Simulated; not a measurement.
Level of theory: DFT PBE, scalar-relativistic, plane waves, PAW. All cells share a 420 eV cutoff and Γ-centred k meshes spaced at most about 0.3 Å⁻¹ (about 0.25 or finer for metals, 2π included). No spin polarisation.

Temperature and zero-point effects are left out.

Compare these two cells of ZrTi3Ge8, each relaxed at this level.

A. Space group C222 (No. 21), orthorhombic, a = 5.131 Å, b = 8.773 Å, c = 8.931 Å. Zr is surrounded by 4 Ge at 2.73 Å, 6 Ge at 2.93–2.95 Å and 4 Ti at 3.39 Å; around Ti on a site of symmetry 2 lie 4 Ge at 2.66–2.69 Å, 6 Ge at 2.92–2.97 Å, 2 Ti at 3.38 Å and 2 Zr at 3.39 Å; Ti on a site of symmetry 222 has 4 Ge at 2.62 Å, 6 Ge at 2.90–2.97 Å and 4 Ti at 3.38 Å; Ge on a site of symmetry 1 is surrounded by 1 Ti at 2.62 Å, 2 Ge at 2.65–2.71 Å, 1 Zr at 2.73 Å, 3 Ge at 2.92–2.98 Å, 3 Ti at 2.92–2.97 Å and 4 Ge at 3.33–3.43 Å; Ge on a site of symmetry 2 has 2 Ge at 2.65 Å, 2 Ti at 2.66 Å, 3 Ti at 2.90–2.97 Å, 3 Ge at 2.93–2.97 Å and 4 Ge at 3.33–3.37 Å; 1 more site not described.

B. Space group C222 (No. 21), orthorhombic, a = 8.768 Å, b = 8.930 Å, c = 5.133 Å. Zr is surrounded by 4 Ge at 2.73 Å, 6 Ge at 2.94–2.98 Å and 4 Ti at 3.38 Å; Ti on a site of symmetry 222 has 4 Ge at 2.62 Å, 6 Ge at 2.87–2.94 Å and 4 Ti at 3.38 Å; Ti on a site of symmetry 2 has 4 Ge at 2.67–2.68 Å, 6 Ge at 2.92–2.98 Å, 2 Zr at 3.38 Å and 2 Ti at 3.38 Å; Ge on a site of symmetry 2 is surrounded by 2 Ge at 2.65 Å, 2 Ti at 2.68 Å, 3 Ge at 2.88–2.94 Å, 1 Zr at 2.94 Å, 2 Ti at 2.94 Å and 4 Ge at 3.35–3.44 Å; Ge on a second site of symmetry 2 has 2 Ti at 2.67 Å, 2 Ge at 2.72 Å, 1 Ti at 2.87 Å, 3 Ge at 2.94–3.02 Å, 2 Zr at 2.98 Å and 4 Ge at 3.31–3.43 Å; 1 more site not described.

**Question.** Which arrangement of the elements on these sites is preferred, and by what margin?

**Answer.** They are level within the accuracy (2 meV/atom apart, with B the lower in these runs). The two share one framework of sites and differ in which element sits where. A has space group C222 (No. 21), 16.8 Å³/atom and no gap on its mesh; B has space group C222 (No. 21), 16.7 Å³/atom and no gap. Counting Ge atoms around Ti and Zr (those within 1.25 times the shortest such distance or 1.15 times the sum of covalent radii; a plus sign parts nearer from farther groups; a slash parts the counts of unlike sites), A and B both have Zr 10, Ti 10/4+6. Both come from invented guesses. Shaken at random and relaxed again, B came back.

The k mesh leaves some 4 meV/atom of noise in the energy of each metallic cell. Cells without such a test can be saddle points.
